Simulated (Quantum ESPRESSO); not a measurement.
# MnRh in Quantum ESPRESSO: convergence with k mesh

MnRh:

```xyz
2
Lattice="0.0000 2.2521 2.2521 2.2521 0.0000 2.2521 2.2521 2.2521 0.0000" Properties=species:S:1:pos:R:3 pbc="T T T"
Mn    0.0000    0.0000    0.0000
Rh    3.3781    3.3781    3.3781
```

The cell was built by a generator and needn't be a form met in nature.

- Program: Quantum ESPRESSO 7.5
- Task: single point
- Functional: PBE
- Potentials or basis: PseudoDojo 0.4.1 SR PBE standard
- Cutoff: 1306 eV
- Density cutoff: 5225 eV
- k mesh: 2 × 2 × 2
- Occupations: gaussian, width 0.05 eV
- Spin: collinear spin, ferromagnetic start
- Starting moments: [4.0, 0.6] μB

These are the settings of the first run; the series varies k mesh, with any setting tied to it.

Hardware: 1 thread of Arm Neoverse N1, with other jobs on the host.

The values tried are 2 × 2 × 2, 3 × 3 × 3, 4 × 4 × 4, 6 × 6 × 6, 8 × 8 × 8, 9 × 9 × 9, 10 × 10 × 10, 12 × 12 × 12, 14 × 14 × 14, loosest first. From which on does the pressure stay within 0.1 GPa of the tightest run that finished?

From 12 × 12 × 12 on.

```csv
k mesh,"energy less the tightest run, at zero smearing (meV/atom)",pressure (GPa),absolute moment (μB),SCF cycles,CPU time (s),peak memory (GiB)
2 × 2 × 2,302.22,181.84,0.79,15,17,0.06
3 × 3 × 3,36.60,178.75,0.69,14,21,0.07
4 × 4 × 4,-29.27,176.29,0.00,21,55,0.07
6 × 6 × 6,3.06,176.88,0.00,20,100,0.09
8 × 8 × 8,-7.54,176.90,0.00,16,150,0.11
9 × 9 × 9,3.21,177.28,0.00,17,190,0.13
10 × 10 × 10,1.61,177.22,0.00,17,260,0.15
12 × 12 × 12,1.46,177.10,0.00,17,400,0.2
14 × 14 × 14,0.00,177.07,0.00,16,530,0.26
```

Against the tightest run, the absolute moment stays within 0.02 μB from 4 × 4 × 4 on. Not settled before the last step: the energy (to 1 meV/atom). Meshes of other sizes hit other points, so gaps and Fermi surfaces needn't settle smoothly. The tightest run that finished is the yardstick and may itself not be fully converged.

Caveat, for the tightest run too: the starting moments collapsed, and a magnetic state may lie lower; the pressure on the cell as given is tens of GPa.
